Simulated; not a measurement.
AlGaO3 on the sites of β-Ga2O3 (relaxed group Cm) at its r2SCAN geometry, run in a PAW code at 3 levels of theory. No magnetic order. The prototype was imposed, so other structures may be more stable.

The PBE+SOC input:
```yaml
crystal:
  lattice:
    - [6.0281618543, -1.4862251385, -0.0031994096]
    - [6.0281618543, 1.4862251385, -0.0031994096]
    - [-1.3618010441, 0.0, 5.5455528187]
  atoms:
    - { symbol: Ga, position: [0.6580259354, 0.6580259354, 0.3174490992] }
    - { symbol: Al, position: [0.3416412623, 0.3416412623, 0.6856289003] }
    - { symbol: Ga, position: [0.0885059116, 0.0885059116, 0.7938327046] }
    - { symbol: Al, position: [0.9077843754, 0.9077843754, 0.2032056737] }
    - { symbol: O, position: [0.4906936847, 0.4906936847, 0.2523723024] }
    - { symbol: O, position: [0.4992047701, 0.4992047701, 0.7391734723] }
    - { symbol: O, position: [0.177548045, 0.177548045, 0.5697209334] }
    - { symbol: O, position: [0.8303857043, 0.8303857043, 0.4381133032] }
    - { symbol: O, position: [0.8404532586, 0.8404532586, 0.8914674765] }
    - { symbol: O, position: [0.1657570525, 0.1657570525, 0.1090361344] }
kpoints:
  mp_grid: { grid: [8, 8, 6] }
  band_path:
    path:
      - [0.0, 0.0, 0.0]
      - [-0.266116938, 0.266116938, 0.0]
      - [0.266116938, 0.733883062, 0.0]
      - [0.5, 0.5, 0.0]
      - [0.5, 0.5, -0.5]
      - [0.2579843435, 0.7420156565, -0.5]
      - [-0.2579843435, 0.2579843435, -0.5]
      - [0.0, 0.0, -0.5]
      - [0.0, 0.5, -0.5]
      - [0.447917, -0.458333, -0.5]
    npoints: 1
hamiltonian:
  xc: pbe
scf:
  occupations: { method: fixed }
  n_extra_bands: 12
magnetization:
  noncollinear: true
  spin_orbit: true
output:
  forces: true
  stress: true
  eigenvalues: true
```

Main results, then, where recorded, the levels near the gap in eV from the Fermi energy (columns number the bands from 0), one row a point of the path (Γ, C, C₂, Y₂, M₂, D, D₂, A, L₂, (0.448, -0.458, -1/2)):
```
Crystal: 10 atoms, lattice volume = 99.355 Å³
Symmetry: 2 space group operations + 2 with time reversal
Magnetic group: BNS 8.33 (UNI 40)
```
```
Basis set: ecut = 420 eV, 1931 PW (Γ), FFT grids on a1−a2, a2, a3
Bands: 80, of which v1, the nominal top of the filled ones, is band 68 counted from 1 (67 counted from 0)
k-points: 114 of 384 (time reversal used)
Free energy (F): -12054.781891 eV
Fermi energy:    7.598355 eV
--- Forces (eV/Å), atoms counted from 1 ---
  atom   1  Ga    -0.06492      0.00000      0.00460
  atom   2  Al    -0.00205      0.00000      0.00350
  atom   3  Ga      0.02263      0.00000    -0.00219
  atom   4  Al    -0.02157      0.00000    -0.01361
  atom   5  O     -0.04133      0.00000      0.02304
  atom   6  O     -0.19810      0.00000    -0.09426
  atom   7  O       0.09995      0.00000      0.01664
  atom   8  O       0.07630      0.00000      0.08126
  atom   9  O     -0.11894      0.00000    -0.04099
  atom  10  O       0.24802      0.00000      0.02197
--- Stress (GPa, compression-positive) ---
        7.168707       0.000000       0.163344
        0.000000       7.931905       0.000000
        0.163342       0.000000       7.257863
  P = ⅓ Tr σ = 7.4528 GPa (74.528 kbar)
```
```tsv
band_60	band_61	band_62	band_63	band_64	band_65	band_66	band_67	band_68	band_69	band_70	band_71	band_72	band_73
-0.799	-0.799	-0.528	-0.528	-0.430	-0.430	-0.142	-0.142	3.288	3.288	6.789	6.789	6.965	6.965
-1.122	-1.116	-0.919	-0.915	-0.666	-0.664	-0.255	-0.254	6.146	6.150	6.887	6.891	7.505	7.515
-1.122	-1.116	-0.919	-0.915	-0.666	-0.664	-0.255	-0.254	6.146	6.150	6.887	6.891	7.505	7.515
-1.209	-1.209	-0.808	-0.808	-0.462	-0.462	-0.284	-0.284	4.698	4.698	6.139	6.139	6.465	6.465
-0.962	-0.962	-0.824	-0.824	-0.605	-0.605	-0.005	-0.005	5.508	5.508	6.053	6.053	7.179	7.179
-1.284	-1.281	-1.058	-1.056	-0.913	-0.908	-0.774	-0.770	6.981	6.982	7.827	7.849	7.975	7.982
-1.284	-1.281	-1.058	-1.056	-0.913	-0.908	-0.774	-0.770	6.981	6.982	7.827	7.849	7.975	7.982
-1.052	-1.052	-0.706	-0.706	-0.632	-0.632	-0.346	-0.346	5.349	5.349	5.600	5.600	7.772	7.772
-1.256	-1.256	-1.148	-1.148	-0.842	-0.842	-0.780	-0.780	6.986	6.986	7.850	7.850	7.994	7.994
-1.121	-1.119	-0.864	-0.860	-0.585	-0.582	0.007	0.010	5.752	5.755	6.235	6.238	7.371	7.373
```

With PBE+SOC the valence top lies at k = (0.448, -0.458, -1/2) and the conduction bottom at Γ, 3.28 eV higher; the smallest vertical gap, at Γ, is 3.43 eV.

r2SCAN. Against the first input these blocks differ (the band path and keys that only write files left aside):
```yaml
hamiltonian:
  xc: r2scan
scf:
  occupations: { method: fixed }
  n_extra_bands: 6
```
(magnetization left out)

```
Basis set: ecut = 500 eV, 2535 PW (Γ), FFT grids on a1−a2, a2, a3
Bands: 40, of which v1, the nominal top of the filled ones, is band 34 counted from 1 (33 counted from 0)
k-points: 114 of 384 (time reversal used)
Free energy (F): -12084.022626 eV
Fermi energy:    7.161460 eV
--- Forces (eV/Å), atoms counted from 1 ---
  atom   1  Ga    -0.00201      0.00000    -0.00122
  atom   2  Al    -0.00266      0.00000    -0.00179
  atom   3  Ga      0.00373      0.00000    -0.00178
  atom   4  Al    -0.00089      0.00000    -0.00048
  atom   5  O       0.00319      0.00000      0.00299
  atom   6  O     -0.00026      0.00000      0.00042
  atom   7  O     -0.00053      0.00000      0.00132
  atom   8  O       0.00083      0.00000      0.00089
  atom   9  O     -0.00057      0.00000    -0.00103
  atom  10  O     -0.00080      0.00000      0.00063
--- Stress (GPa, compression-positive) ---
       -0.005040       0.000000      -0.006268
        0.000000       0.018577       0.000000
       -0.006185       0.000000       0.010830
  P = ⅓ Tr σ = 0.0081 GPa (0.081 kbar)
```
```tsv
band_30	band_31	band_32	band_33	band_34	band_35	band_36
-0.801	-0.530	-0.430	-0.150	3.985	7.593	7.731
-1.120	-0.919	-0.668	-0.284	6.908	7.720	8.298
-1.120	-0.919	-0.668	-0.284	6.908	7.720	8.298
-1.218	-0.809	-0.466	-0.297	5.367	6.879	7.269
-0.965	-0.820	-0.603	-0.002	6.220	6.809	7.992
-1.292	-1.075	-0.929	-0.785	7.801	8.582	8.785
-1.292	-1.075	-0.929	-0.785	7.801	8.582	8.785
-1.056	-0.712	-0.623	-0.346	6.045	6.336	8.615
-1.270	-1.163	-0.853	-0.800	7.806	8.595	8.817
-1.126	-0.865	-0.582	0.010	6.467	7.004	8.190
```

With r2SCAN the valence top lies at k = (0.448, -0.458, -1/2) and the conduction bottom at Γ, 3.97 eV higher; the smallest vertical gap, at Γ, is 4.13 eV. The mean stress is close to zero (0.01 GPa).

PBE0. Against the first input these blocks differ (the band path and keys that only write files left aside):
```yaml
kpoints:
  mp_grid: { grid: [6, 6, 4] }
hamiltonian:
  xc: pbe0
scf:
  occupations: { method: fixed }
  n_extra_bands: 6
```
(magnetization left out)

```
Basis set: ecut = 420 eV, 1931 PW (Γ), FFT grids on a1−a2, a2, a3
Bands: 40, of which v1, the nominal top of the filled ones, is band 34 counted from 1 (33 counted from 0)
k-points: 47 of 144 (time reversal used)
hybrid outer 1: dexx = +4.129e-2 eV, tail = 1.42e-4 eV
hybrid outer 2: dexx = +2.650e-6 eV, tail = 4.70e-8 eV, Δε = 3.18e-3 eV, ΔF = 1.07e-2 eV/Å
hybrid outer 3: dexx = +1.141e-9 eV, tail = 8.46e-10 eV, Δε = 6.11e-5 eV, ΔF = 1.37e-4 eV/Å
Free energy (F): -12056.958855 eV
Fermi energy:    5.879909 eV
--- Forces (eV/Å), atoms counted from 1 ---
  atom   1  Ga      0.03903      0.00000    -0.01733
  atom   2  Al      0.01796      0.00000      0.00360
  atom   3  Ga    -0.03976      0.00000    -0.00241
  atom   4  Al    -0.00265      0.00000    -0.00282
  atom   5  O     -0.03561      0.00000    -0.01199
  atom   6  O       0.04336      0.00000      0.01634
  atom   7  O       0.00348      0.00000      0.00955
  atom   8  O     -0.00146      0.00000    -0.01331
  atom   9  O       0.03171      0.00000      0.00579
  atom  10  O     -0.05611      0.00000      0.01256
--- Stress (GPa, compression-positive) ---
       -0.259575       0.000000      -0.048732
        0.000000      -0.186377       0.000000
       -0.048737       0.000000      -0.327262
  P = ⅓ Tr σ = -0.2577 GPa (-2.577 kbar)
```
```tsv
band_30	band_31	band_32	band_33	band_34	band_35	band_36
-0.739	-0.524	-0.401	-0.135	5.856	9.549	9.690
-1.084	-0.925	-0.673	-0.339	8.848	9.748	10.130
-1.084	-0.925	-0.673	-0.339	8.848	9.748	10.130
-1.171	-0.755	-0.478	-0.314	7.339	8.805	9.121
-0.953	-0.761	-0.573	0.000	8.253	8.806	9.886
-1.301	-1.113	-0.982	-0.821	9.818	10.556	10.851
-1.301	-1.113	-0.982	-0.821	9.818	10.556	10.851
-0.993	-0.737	-0.548	-0.352	8.054	8.286	10.581
-1.305	-1.174	-0.896	-0.841	9.827	10.555	10.933
-1.104	-0.836	-0.544	0.016	8.517	9.015	10.094
```

The PBE0 gap is indirect, 5.84 eV (k = (0.448, -0.458, -1/2) to Γ), below the direct gap of 5.99 eV at Γ. The mean stress, -0.3 GPa, is small, and the program warns that its thresholds are loose for a hybrid's stress.

The hybrids run on coarser meshes, which limits their stresses and small splittings of levels.

Totals of different functionals, or with and without spin-orbit coupling, can't be compared.

Only the levels marked +SOC include spin-orbit coupling.

Cost: 6 timed runs behind this (inputs of 10 atoms) needed 5.2 s to 2.4 min of wall time each (median 27 s), on 4 threads of AMD EPYC 9R45 (Zen 5). For example: PBE band structure, 5.2 s; r2SCAN single point, 11 s; PBE relaxation, 23 s; r2SCAN relaxation, 36 s; PBE0 single point, 2.4 min. Launch command: `dft run input.yaml --threads 4 --pin off --max-ram 6451MiB --backend cpu --events-out ev --progress --plain --runs-dir out`. The times give a sense of scale, and aren't a controlled comparison. The hosts were shared, and the program was a development build.
